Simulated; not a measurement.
The cell below belongs to a search over invented structures; it isn't taken from experiment.

Input and command of a plane-wave DFT calculation:

```yaml
crystal:
  lattice:
    - [-2.1841222, 2.46770483, 3.05632798]
    - [2.1841222, -2.46770483, 3.05632798]
    - [2.1841222, 2.46770483, -3.05632798]
  atoms:
    - { symbol: Al, position: [0.0, 0.0, 0.0] }
    - { symbol: Si, position: [0.5, 0.70894471, 0.20894471] }
    - { symbol: Si, position: [0.5, 0.29105529, 0.79105529] }
    - { symbol: "N", position: [0.0, 0.5, 0.5] }
basis:
  ecutwfc: 420
kpoints:
  mp_grid: { grid: [6, 6, 6] }
hamiltonian:
  xc: pbe
scf:
  occupations: { method: gaussian, width: 0.2 }
  lower_state_search: "off"
output:
  forces: true
  stress: true
  eigenvalues: true
relax:
  adjacent_minimum: "off"
  f_tol: 0.08
  max_steps: 16
  cell: { stress_tol: 0.8 }
```

```bash
dft run input.yaml --threads 1 --pin off --max-ram 2560MiB --backend cpu --events-out ev --progress --plain --runs-dir out
```

Processor: Intel(R) Xeon(R) Processor @ 2.50GHz (Skylake/Cascade Lake), 1 thread, on a host shared with other jobs.

Task: How long does it run, and how much memory does it take?

Result: About 80 s, peak memory 0.38 GiB. It solves 12 bands at 46 k points (after reduction by symmetry) with about 1059 plane waves (on the last cell), in 48 SCF iterations over 8 ionic steps.
